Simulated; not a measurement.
Two states of NbCrF$_{6}$

```
Nb Cr F
1.0
     0.02891    5.73047    0.03115
     5.73011    0.02891    0.18857
     2.73565    2.85593   -4.05729
Nb Cr F
1 1 6
Direct
  0.99846 0.98960 0.98554
  0.50903 0.48464 0.01442
  0.25049 0.26040 0.98741
  0.22080 0.76209 0.99008
  0.76260 0.75454 0.00474
  0.75194 0.24461 0.98704
  0.25581 0.22433 0.53252
  0.77832 0.79446 0.41890
```

Single point with r2SCAN, with U_eff = 5.05 eV on Cr d (all-electron-ortho-atomic projectors). Cutoff 500 eV, PAW datasets, 4×4×4 (shifted by 0.5, 0.5, 0.5 steps) k mesh, methfessel-paxton filling (width 0.0206 eV).

State A: Nb1 up, Cr2 up (collinear spin). State B: Nb1 up, Cr2 down (collinear spin).

Question: Compare the two self-consistent states.

Answer: State B is lower by 2.0 meV an atom at zero smearing.

| state | free energy (meV/atom) | largest moment in a small sphere (μB) | net moment (μB/cell) | gap on mesh (eV) | pressure (GPa) | largest force (eV/Å) |
| --- | --- | --- | --- | --- | --- | --- |
| A | 2.0 | 3.13 | 5.00 | 0.79 | 9.2 | 6.07 |
| B | 0.0 | 3.12 | 3.00 | 0.77 | 9.1 | 6.11 |

Origin: a strained cell with displaced atoms, so it need not be a known compound. Caveats: the exchange-correlation potential is rough where the density is thin; an odd or shifted mesh can miss the band edges, so this level's true gap may be smaller; atoms or cell far from equilibrium.

Of two timed runs behind this (inputs of 8 atoms), the shorter took 2.7 min of wall time and the longer 2.8 min, on one thread (processor not recorded). Launch command: `dft run input.yaml --threads 1 --pin off --max-ram 2560MiB --backend cpu --events-out ev --progress --plain --runs-dir out`. The program was a development build.
